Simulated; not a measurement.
# linear Y chain, moments started antiparallel: one chain at several levels of theory, part 2 of 4

Wanted: the relaxed geometry and the open channels of the linear Y chain, moments started antiparallel, by several methods.

DFT PBE, plane waves, PAW; relaxation of a chain's period (the session's first sound run).

So far. Step 2 (The relaxed wire, level PBE, cutoff 420 eV): The cell's length comes to 5.921 Å with no moment. The two atoms stand evenly on a line, so the true period is half of it. That is -18 % against the start, more than a small adjustment.

### 3. Bands of the perfect wire, level PBE, cutoff 420 eV

This step: DFT PBE, plane waves, PAW; channels and complex bands of a perfect chain.

At the relaxed period the Bloch states of the perfect chain are found at each energy: those that move forward count the open channels, and those that decay describe how a disturbance dies away inside the wire itself. An energy step of 0.035 eV is under the 0.039 eV that the program asks for its thermal average at 300 K.

input.yaml reads:

```yaml
crystal:
  lattice:
    - [7.5, 0.0, 0.0]
    - [0.0, 7.5, 0.0]
    - [0.0, 0.0, 5.9207204624]
  atoms:
    - { symbol: "Y", position: [0.5, 0.5, 0.0] }
    - { symbol: "Y", position: [0.5, 0.5, 0.5] }
kpoints:
  mp_grid: { grid: [1, 1, 14] }
  band_path: { path: ["Γ", Z], npoints: 60 }
scf:
  occupations: { method: fermi_dirac, width: 0.05 }
hamiltonian:
  xc: pbe
output:
  transmission:
    e_range: [-2, 2]
    de: 0.035
    kmesh: [1, 1]
    reduced_basis: true
    leads: [[0, 0]]
  dos: { projected: true, e_range: [-6, 4] }
  write_potential: true
  write_density: true
  volumetric_format: npy
  elf: true
```

The run is started by

```sh
$ dft run input.yaml --threads 4 --pin off --max-ram 8192MiB --backend cpu --events-out ev --progress --plain --runs-dir out
```

Numbers of over 12 decimals in the logs are rounded to 6 here.

Output:

```text
[...]
Crystal: 2 atoms, lattice volume = 333.041 Å³
Basis set: ecut = 420 eV, 6507 PW (Γ)
Bands: 15, of which v1, the nominal top of the filled ones, is band 11 counted from 1 (10 counted from 0)
Symmetry: 32 space group operations
[...]
k-points: 8 of 14
[...]
SCF iter   1: F=—  HF=-7691.758401 eV  |F-HF|=—  |Δ(HF+E_count)|=         —  Δρ=5.93e-3  dr2=1.72e-1  ethr=1.77e-3  ⟨swp⟩=5.8  Hψ=591  notcnv=0
[...]
SCF iter   7: F=-7691.737660 eV  HF=-7691.737660 eV  |F-HF|=1.26e-8  |Δ(HF+E_count)|=   1.18e-6  Δρ=2.43e-6  dr2=1.01e-8  ethr=4.55e-10  ⟨swp⟩=5.5  Hψ=455  notcnv=0
SCF 1 converged in 7 iterations: F = -7691.737660 eV  dr2 = 1.01e-8
[...]
NSCF: frozen V_eff on 61 k-points
transmission: 8 of 48 steps passed
transmission: 16 of 48 steps passed
[...]
transmission: 48 of 48 steps passed
WARN: The input density's exchange-correlation potential varies sharply where the density is thin. Do not read a vacuum level from v_tot or v_xc, or from such a field of the output density. On a cell that repeats whose density bears no net charge and no dipole along the vacuum's axis use v_es (v_loc + v_h of the components); under efield.dipole_correction with no amplitude use v_es + v_field, which holds any external [...]
SCF converged after 7 iterations
Free energy (F): -7691.737660 eV
[...]
Internal energy: -7691.693168 eV  (E = F + TS)
E sigma→0 (E₀):  -7691.715414 eV
Entropy (-TS):   -0.044492 eV (-22.246 meV/atom)
Fermi energy:    -0.373624 eV
[...]
--- Band table (eV; the first three rows and the last of 8) ---
  k-point 0: bands = [... 7 lower, -22.8424, -2.7582, -0.9183, -0.9183, -0.6670, 0.0825, 0.3261, 0.9206]
  k-point 1: bands = [... 7 lower, -22.8627, -2.7137, -0.8925, -0.8925, -0.6294, 0.0984, 0.3406, 0.9122]
  k-point 2: bands = [... 7 lower, -22.9222, -2.5836, -0.8161, -0.8161, -0.5151, 0.1459, 0.3839, 0.8820]
  k-point 7: bands = [... 7 lower, -23.6076, -1.1103, -1.1103, 0.1436, 0.1436, 0.1436, 0.1436, 0.8017]
--- Transmission ---
  basis      : 497 plane waves across, 8 finite elements along
  points     : 1, standing for a mesh of 1 x 1
  filling    : by the input's occupations and mesh, since the crystals that have channels conduct as metals do. If one of these is a semiconductor, that mesh has misplaced its level
  energies   : 115 from -2.000000 to 1.990000 eV about the Fermi level, 0.035000 eV apart; the leads are filled to 0.000000 eV, and channels, transmission and decay are at -0.005000 eV
  crystal 0  : Y2, at the sites [0, 0], period 5.9207 Å: whole cells are its period
    offset         : up to 0.0000 Å between an atom of the period and one for which it stands
    filled         : 11.8 meV over the level at which it is neutral
    channels       : 4.000000e0 a spin
    conductance    : 5.5097e14 S/m² at 300 K; may be off by some 0.0 % by where its bands' edges are placed, 0.0 % from the distance to neutral
```

Elapsed: 14 s, on 4 threads of Arm Neoverse V2, shared host; peak memory 0.58 GiB; 52 s of CPU time.

Numbers from this step:

| Quantity | Value |
| --- | --- |
| energy at zero smearing | -7691.7154 eV |
| channels at the energy nearest the Fermi level, one spin | 4 |
| conductance of the lead as this run defines it | 4.000 G₀ |
| band gap | 0 eV |

Table of open channels of the lead, one spin by energy, zero at the Fermi level:

energy (eV), open channels of the lead, one spin and a bar from the least value:
```
    -2.00       1.00 
    -1.90       1.00 
    -1.79       1.00 
    -1.69       1.00 
    -1.58       1.00 
    -1.48       1.00 
    -1.37       1.00 
    -1.23       1.00 
    -1.12       1.00 
    -1.02       1.00 
    -0.92       1.00 
    -0.81       1.00 
    -0.70       1.00 
    -0.60       1.00 
    -0.49       3.00 ############
    -0.39       3.00 ############
    -0.28       4.00 ##################
    -0.18       4.00 ##################
    -0.07       4.00 ##################
    -0.01       4.00 ##################
     0.07       4.00 ##################
     0.17       4.00 ##################
     0.28       4.00 ##################
     0.38       4.00 ##################
     0.48       5.00 ########################
     0.59       5.00 ########################
     0.69       5.00 ########################
     0.80       6.00 ##############################
     0.91       6.00 ##############################
     1.01       6.00 ##############################
     1.11       6.00 ##############################
     1.22       6.00 ##############################
     1.36       4.00 ##################
     1.47       4.00 ##################
     1.57       4.00 ##################
     1.68       4.00 ##################
     1.78       4.00 ##################
     1.89       3.00 ############
     1.99       3.00 ############
```

The slowest values at each energy, most degenerate partners merged, listed up to 1.5 1/Å. The Im kz of the slowest decaying states by energy, zero at the Fermi level:

```tsv
energy (eV)	decay 1 (Å⁻¹)	decay 2 (Å⁻¹)	decay 3 (Å⁻¹)	decay 4 (Å⁻¹)
-2.000	0.537	0.565	0.885	0.953
-1.790	0.500	0.522	0.849	0.919
-1.615	0.466	0.485	0.817	0.889
-1.405	0.421	0.439	0.778	0.851
-1.195	0.369	0.390	0.735	0.811
-0.985	0.306	0.338	0.690	0.768
-0.810	0.240	0.289	0.649	0.731
-0.600	0.111	0.220	0.596	0.682
-0.390	0.122	0.536	0.628	0.860
-0.215	0.480	0.579	0.830	0.960
-0.005	0.401	0.511	0.792	0.930
0.205	0.298	0.432	0.750	0.899
0.415	0.122	0.331	0.706	0.867
0.590	0.207	0.665	0.839	1.07
0.800	0.609	0.803	1.04	1.15
1.010	0.541	0.767	1.01	1.12
1.185	0.464	0.735	0.981	1.10
1.395	0.291	0.694	0.948	1.08
1.605	0.333	0.651	0.914	1.05
1.815	0.349	0.604	0.878	1.02
```

The electronic bands at the labelled points (eV, zero at the Fermi level):

```tsv
point	band 9	band 10	band 11	band 12	band 13	band 14	band 15
Γ	-2.38	-0.54	-0.54	-0.29	0.46	0.70	1.29
halfway	-1.88	-0.24	-0.24	0.18	0.64	0.65	0.87
Z	-0.74	-0.74	0.52	0.52	0.52	0.52	1.18
```

The electronic bands as a text plot (rows in eV):

```
    1.2 |******************                                     *
    1.1 |                  ***               **         ********
    0.9 |                     *** ***********  *********
    0.8 |****************************  ************  ******
    0.6 |                 *************       ***          ******
    0.5 |*****************             *******              *****
    0.3 |                             *******          *****
    0.1 |                         ****       ***  *****
    0.0 |                   ******          *******
   -0.2 |          *********         *******       ***
   -0.3 |**********          ********                 ****
   -0.5 |********************                             ***
   -0.6 |                                                    ****
   -0.8 |                                                      **
   -0.9 |                                                  ****
   -1.1 |                                              ****
   -1.2 |                                          ****
   -1.4 |                                       ***
   -1.5 |                                   ****
   -1.7 |                               ****
   -1.8 |                           ****
   -2.0 |                     ******
   -2.2 |               ******
   -2.3 |***************
         Γ                                                      Z
```

Electrostatic potential energy in the ca plane at fractional y = 0.500, with atoms of Y within 0.2 Å of it. With pseudopotentials it is smooth inside the atoms' cores, unlike the true potential.

Values in eV, 20 rows by 16 columns, each cell a mean:
```
  3   3   3   3   3   3   3   3   3   3   3   3   3   3   3   3
  3   3   3   3   3   3   3   3   3   3   3   3   3   3   3   3
  2   2   3   3   3   3   2   2   2   2   3   3   3   3   2   2
  2   2   2   2   2   2   2   2   2   2   2   2   2   2   2   2
  0   1   1   2   2   2   1   1   0   1   1   2   2   2   1   1
 -2  -1   0   1   1   1  -1  -2  -2  -1   0   1   1   1  -1  -2
 -9  -6  -3   0   0  -1  -4  -8  -9  -6  -3   0   0  -1  -4  -8
-31 -21  -9  -3  -2  -5 -14 -27 -31 -21  -9  -3  -2  -5 -14 -27
-55 -45 -21  -6  -4 -11 -33 -52 -55 -45 -21  -6  -4 -11 -33 -52
-58 -55 -30  -9  -5 -16 -44 -58 -58 -55 -30  -9  -5 -16 -44 -58
-58 -52 -27  -8  -5 -14 -40 -57 -58 -52 -27  -8  -5 -14 -40 -57
-45 -33 -14  -4  -3  -7 -22 -41 -45 -33 -14  -4  -3  -7 -22 -41
-17 -11  -5  -1  -1  -3  -8 -15 -17 -11  -5  -1  -1  -3  -8 -15
 -5  -3  -1   1   1   0  -2  -4  -5  -3  -1   1   1   0  -2  -4
 -1   0   1   2   2   1   0   0  -1   0   1   2   2   1   0   0
  1   1   2   2   2   2   2   1   1   1   2   2   2   2   2   1
  2   2   2   3   3   3   2   2   2   2   2   3   3   3   2   2
  3   3   3   3   3   3   3   3   3   3   3   3   3   3   3   3
  3   3   3   3   3   3   3   3   3   3   3   3   3   3   3   3
  3   3   3   3   3   3   3   3   3   3   3   3   3   3   3   3
```
Columns run along c (5.9 Å; values clipped at the 3rd and 97th percentile), rows up along a (7.5 Å). Atoms in or near the plane, at fractional coordinates: Y at (0.00, 0.50), Y at (0.50, 0.50).

ELF in the ca plane at fractional y = 0.500, with atoms of Y within 0.2 Å of it. It is the smooth field of the valence electrons, not physical close to the nuclei.

Ten even steps from '_' (0.04) to '@' (0.83), each cell a mean:
```
::..__________..::..__________..
................................
....::----::........::----::....
__..--++++==::..__..--++++==::..
__..==**##++::____..==**##++::__
____--**##++..______--**##++..__
....::++**--........::++**--....
%%**----==--++%%%%**----==--++%%
@@@@**::::--%%@@@@@@**::::--%%@@
++@@##::..==@@##++@@##::..==@@##
%%@@##::::==@@@@%%@@##::::==@@@@
@@@@++------##@@@@@@++------##@@
++--::==++--::==++--::==++--::==
____::**##==..______::**##==..__
____--####++::______--####++::__
__..==****++::____..==****++::__
....::====--::......::====--::..
................................
....__________......__________..
::..__________..::..__________..
```
Columns run along c (5.9 Å), rows up along a (7.5 Å). Atoms in or near the plane, at fractional coordinates: Y at (0.00, 0.50), Y at (0.50, 0.50).

Valence density in the ca plane at fractional y = 0.500, with atoms of Y within 0.2 Å of it. It is the smooth field of the valence electrons, not physical close to the nuclei.

Ten even steps from '_' (0.0 e/Å³) to '@' (3.6 e/Å³), each cell a mean:
```
________________________________
________________________________
________________________________
________________________________
________________________________
________________________________
________________________________
--::________..::--::________..::
%%**::____..--##%%**::____..--##
@@%%--..__..**@@@@%%--..__..**@@
@@##--____..++@@@@##--____..++@@
++--..______::++++--..______::++
..____________....____________..
________________________________
________________________________
________________________________
________________________________
________________________________
________________________________
________________________________
```
Columns run along c (5.9 Å), rows up along a (7.5 Å). Atoms in or near the plane, at fractional coordinates: Y at (0.00, 0.50), Y at (0.50, 0.50).

By hand: the program gives 5.5097 × 10^14 S/m² over the cell's cross-section of 56.25 Å² = 5.625 × 10^-19 m², so one cell conducts 3.099 × 10^-4 S. Divided by G0 = 2e²/h = 7.748 × 10^-5 S this is 4.00 G0, a resistance of 3.23 kΩ.

At the computed energy nearest the Fermi level there are 4 channels a spin, and the thermal average gives 4.00 G₀.

### 4. Relaxation of atoms and period, cutoff 500 eV

This step: DFT r2SCAN, plane waves, PAW; relaxation of a chain's period.

The relaxation is repeated under another functional. r2SCAN also reads the kinetic-energy density; it often gives larger moments and wider gaps than PBE, at a higher cost. Against the first PBE run of this kind, the cutoff is 500 eV against 420.

input.yaml reads:

```yaml
crystal:
  lattice:
    - [7.5, 0.0, 0.0]
    - [0.0, 7.5, 0.0]
    - [0.0, 0.0, 7.22]
  atoms:
    - { symbol: "Y", position: [0.5, 0.5, 0.0], spin: 1.0 }
    - { symbol: "Y", position: [0.5, 0.5, 0.5], spin: -1.0 }
magnetization:
  spin_polarized: true
kpoints:
  mp_grid: { grid: [1, 1, 12] }
scf:
  occupations: { method: fermi_dirac, width: 0.05 }
hamiltonian:
  xc: r2scan
relax:
  cell: { fix: [a, b, alpha, beta, gamma] }
  max_steps: 60
```

Output:

```text
[...]
Crystal: 2 atoms, lattice volume = 406.125 Å³
Basis set: ecut = 500 eV, 10307 PW (Γ), exchange–correlation on 240×240×216 points (64 copies of the dense FFT grid, shifted against one another)
Bands: 16, of which v1, the nominal top of the filled ones, is band 11 counted from 1 (10 counted from 0)
Symmetry: 16 space group operations
[...]
0.000000      -0.532731       0.000000
        0.000000       0.000000       0.006801
  P = ⅓ Tr σ = -0.3529 GPa (-3.529 kbar)
--- Relaxed structure (9 steps of the walk, 8 accepted, 1 SCFs on fresh bases) ---
[...]
cell:  # Å, volume = 333.9102 Å³
    - [7.5, 0.0, 0.0]
    - [0.0, 7.5, 0.0]
    - [0.0, 0.0, 5.936182]
  atoms:
    - { symbol: Y, position: [0.5, 0.5, 0.0] }
    - { symbol: Y, position: [0.5, 0.5, 0.5] }
[key lines of the parts left out:]
SCF converged after 11 iterations
Magnetization: -0.0000 μB (11.0000 up, 11.0000 down)
Free energy (F): -7713.451417 eV
Fermi energy:    -0.309977 eV
```

Wall time 86 s (4 threads); peak memory 1.5 GiB.

Relaxation path:

```tsv
step	energy less that of the first step (eV)	largest force component (eV/Å)	pressure (GPa)	volume (Å³)
1	0.0000	0.0000	-0.98	406.12
2	-0.1966	0.0000	-0.90	391.10
3	-0.3958	0.0000	-0.75	371.30
4	-0.5227	0.0000	-0.47	351.50
5	-0.5494	0.0000	-0.46	341.37
6	-0.5187	0.0000	-0.06	321.57
7	-0.5592	0.0000	-0.40	335.96
8	-0.5597	0.0000	-0.32	332.60
9	-0.5601	0.0000	-0.35	333.91
10*	-0.5590	0.0000	-0.35	333.91
```

Relaxation steps marked * repeat the geometry before them on a plane-wave basis chosen anew for their cell, so energy and pressure can jump there. Relaxation step 6 was tried and not accepted.

The run keeps the 16 symmetry operations that it works with, so distortions that break them were not tested.

```tsv
cell as run	before	after	change
c (Å)	7.220	5.936	-17.8 %
```

Final coordinates:

```cif
data_structure
_symmetry_space_group_name_H-M 'P 1'
_symmetry_Int_Tables_number 1
_cell_length_a 7.5000
_cell_length_b 7.5000
_cell_length_c 5.9362
_cell_angle_alpha 90.000
_cell_angle_beta 90.000
_cell_angle_gamma 90.000
_cell_volume 333.91
loop_
_atom_site_label
_atom_site_type_symbol
_atom_site_fract_x
_atom_site_fract_y
_atom_site_fract_z
_atom_site_occupancy
Y1 Y 0.50000 0.50000 0.00000 1
Y2 Y 0.50000 0.50000 0.50000 1
```

The cell's length comes to 5.936 Å, +0.3 % against the first run, with no moment. The two atoms stand evenly on a line, so the true period is half of it. That is -18 % against the start, more than a small adjustment.

The cell shrank by 17.8 % in its periodic edges.

### 5. Bands of the perfect wire, level r2SCAN, cutoff 500 eV

This step: DFT r2SCAN, plane waves, PAW; channels and complex bands of a perfect chain.

The channels are counted again under r2SCAN, at the period that it gave. Its window is narrower, to save time.

input.yaml reads:

```yaml
crystal:
  lattice:
    - [7.5, 0.0, 0.0]
    - [0.0, 7.5, 0.0]
    - [0.0, 0.0, 5.9361819352]
  atoms:
    - { symbol: "Y", position: [0.5, 0.5, 0.0] }
    - { symbol: "Y", position: [0.5, 0.5, 0.5] }
kpoints:
  mp_grid: { grid: [1, 1, 14] }
  band_path: { path: ["Γ", Z], npoints: 60 }
scf:
  occupations: { method: fermi_dirac, width: 0.05 }
hamiltonian:
  xc: r2scan
output:
  transmission:
    e_range: [-0.7, 0.7]
    de: 0.035
    kmesh: [1, 1]
    reduced_basis: true
    leads: [[0, 0]]
  dos: { projected: true, e_range: [-6, 4] }
```

Output:

```text
[...]
Crystal: 2 atoms, lattice volume = 333.910 Å³
Basis set: ecut = 500 eV, 8493 PW (Γ), exchange–correlation on 240×240×180 points (64 copies of the dense FFT grid, shifted against one another)
Bands: 15, of which v1, the nominal top of the filled ones, is band 11 counted from 1 (10 counted from 0)
Symmetry: 32 space group operations
[...]
k-points: 8 of 14
[...]
k-point 7: bands = [... 7 lower, -24.5325, -1.0994, -1.0994, 0.1275, 0.1275, 0.1275, 0.1275, 1.0838]
--- Transmission ---
  basis      : 593 plane waves across, 8 finite elements along
  points     : 1, standing for a mesh of 1 x 1
[...]
crystal 0  : Y2, at the sites [0, 0], period 5.9362 Å: whole cells are its period
[...]
filled         : 7.4 meV over the level at which it is neutral
    channels       : 4.000000e0 a spin
[...]
[key lines of the parts left out:]
SCF converged after 7 iterations
Free energy (F): -7713.443722 eV
Fermi energy:    -0.313081 eV
```

Wall time 17 s (4 threads); peak memory 1 GiB.

At the computed energy nearest the Fermi level there are 4 channels a spin, and the thermal average gives 3.99 G₀.

### 6. Relaxing the period

This step: DFT PBEsol, plane waves, PAW; relaxation of a chain's period.

The relaxation is repeated under another functional. PBEsol weakens PBE's gradient terms and usually lands between LDA and PBE.

input.yaml reads:

```yaml
crystal:
  lattice:
    - [7.5, 0.0, 0.0]
    - [0.0, 7.5, 0.0]
    - [0.0, 0.0, 7.22]
  atoms:
    - { symbol: "Y", position: [0.5, 0.5, 0.0], spin: 1.0 }
    - { symbol: "Y", position: [0.5, 0.5, 0.5], spin: -1.0 }
magnetization:
  spin_polarized: true
kpoints:
  mp_grid: { grid: [1, 1, 12] }
scf:
  occupations: { method: fermi_dirac, width: 0.05 }
hamiltonian:
  xc: pbesol
relax:
  cell: { fix: [a, b, alpha, beta, gamma] }
  max_steps: 60
```

Output:

```text
[...]
Crystal: 2 atoms, lattice volume = 406.125 Å³
Basis set: ecut = 420 eV, 7977 PW (Γ), exchange–correlation on 108×108×100 points (8 copies of the dense FFT grid, shifted against one another)
Bands: 16, of which v1, the nominal top of the filled ones, is band 11 counted from 1 (10 counted from 0)
Symmetry: 16 space group operations
[...]
0.000000      -0.579135       0.000000
        0.000000       0.000000       0.025737
  P = ⅓ Tr σ = -0.3775 GPa (-3.775 kbar)
--- Relaxed structure (7 steps of the walk, 6 accepted, 1 SCFs on fresh bases) ---
[...]
cell:  # Å, volume = 326.6517 Å³
    - [7.5, 0.0, 0.0]
    - [0.0, 7.5, 0.0]
    - [0.0, 0.0, 5.807141]
  atoms:
    - { symbol: Y, position: [0.5, 0.5, 0.0] }
    - { symbol: Y, position: [0.5, 0.5, 0.5] }
[key lines of the parts left out:]
SCF converged after 5 iterations
Magnetization: 0.0000 μB (11.0000 up, 11.0000 down)
Free energy (F): -7584.146699 eV
Fermi energy:    -0.454690 eV
```

It took 11 s on 4 threads; peak memory 0.66 GiB; 40 s of CPU time.

Relaxation path:

```tsv
step	energy less that of the first step (eV)	largest force component (eV/Å)	pressure (GPa)	volume (Å³)
1	0.0000	0.0000	-1.08	406.12
2	-0.2166	0.0000	-1.05	390.60
3	-0.4562	0.0000	-0.96	370.80
4	-0.6473	0.0000	-0.72	350.50
5	-0.7314	0.0000	-0.57	334.82
6	-0.7128	0.0000	-0.11	315.02
7	-0.7471	0.0000	-0.38	326.65
8*	-0.7469	0.0000	-0.38	326.65
```

Relaxation steps marked * repeat the geometry before them on a plane-wave basis chosen anew for their cell, so energy and pressure can jump there. Relaxation step 6 was tried and not accepted.

Forces are held to the 16 operations that the run works with; a distortion that breaks them can't arise in this run.

```tsv
cell as run	before	after	change
c (Å)	7.220	5.807	-19.6 %
```

The relaxed structure:

```xyz
2
Lattice="7.5000 0.0000 0.0000 0.0000 7.5000 0.0000 0.0000 0.0000 5.8071" Properties=species:S:1:pos:R:3
Y     3.7500    3.7500    0.0000
Y     3.7500    3.7500    2.9036
```

The cell's length comes to 5.807 Å, -1.9 % against the first run, with no moment. The two atoms stand evenly on a line, so the true period is half of it. That is -20 % against the start, more than a small adjustment.

[end of part 2 of 4]

[Logs are printed without paths, hosts, clocks, repeated set-up lines and the standing remarks that a program may print on its own settings, such as how far it seeks lower states.]

[Hosts, paths, dates, database ids (printed as entryN), source tags and the programs' standing remarks are cut or masked in the printed files.]
